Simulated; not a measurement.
# Two structure types in competition: BiF3 (D0_3) and Cu3Au (L1_2)

Computed with DFT PBE, scalar-relativistic, plane waves, PAW. Settings: cutoff 420 eV, Γ-centred meshes spaced at most about 0.3 Å⁻¹, and about 0.25 Å⁻¹ or finer for metals (2π included), Gaussian smearing. Spin is collinear in cells that carry moments; the others ran without spin or lost their moments.

The zero of energy is the elements' standard structures at the same level; no fitted shifts are applied.

These are static total energies at zero pressure. Each compound was relaxed in the BiF3 (D0_3) type (Fm-3m, coordination in Si3Mo: Mo 8+6) and in the Cu3Au (L1_2) type (Pm-3m, Mo 12), counting Si atoms around Mo. ΔX is the difference between the highest and lowest Pauling electronegativity, and the ratio divides the covalent radius of the least electronegative element by that of the most electronegative one. No cell has a gap on its mesh.

| compound | ΔX | radius ratio | ΔE_f BiF3 (D0_3) (eV/atom) | V BiF3 (D0_3) (Å³/atom) | V Cu3Au (L1_2) (Å³/atom) |
| --- | --- | --- | --- | --- | --- |
| Si3Mo | 0.26 | 0.72 | 0.40 | 14.2 | 13.9 |
| Sc3Mo | 0.80 | 1.10 | 0.19 | 20.5 | 20.8 |
| Na3Mo | 1.23 | 1.08 | 1.40 | 25.2 | 24.8 |
| Bi3Mo | 0.14 | 0.96 | 0.79 | 26.5 | 27.8 |
| Ba3Mo | 1.27 | 1.40 | 1.05 | 36.6 | 37.8 |

Task: Which type is lower in each case, and by how much?

Result:

```
compound  E(Cu3Au (L1_2)) − E(BiF3 (D0_3)) (meV/atom)  source (BiF3 (D0_3) / Cu3Au (L1_2))
   Si3Mo                                          -41                  invented / invented
   Sc3Mo                                          -22                  invented / invented
   Na3Mo                                          -36                  invented / invented
   Bi3Mo                                          -52                  invented / invented
   Ba3Mo                                           17                  invented / invented
```

The BiF3 (D0_3) type is lower in Ba3Mo. The Cu3Au (L1_2) type is lower in Si3Mo, Sc3Mo, Na3Mo and Bi3Mo. Among the forms computed, another lies lower than both in Si3Mo (Cmc2_1, 8 atoms, invented, 429 meV/atom below the better) and Na3Mo (Im-3m, 4 atoms, spin-polarised, invented, 143 meV/atom below the better).

The k mesh leaves some 4 meV/atom of noise in the energy of each metallic cell. These runs have no spin–orbit coupling, which can matter for Bi. Another magnetic order may lie lower. Imaginary modes, an unstable elastic tensor or a fall on shaking show saddle points in Si3Mo (BiF3 (D0_3) type, Fm-3m). A cell with a positive formation energy lies above its elements, though another form of the compound may be stable. Cells held in a type by symmetry can be saddle points.

In counts of neighbours, a plus sign parts nearer from farther groups. Some candidate types were left out of the draw beforehand, so a known form may be missing.
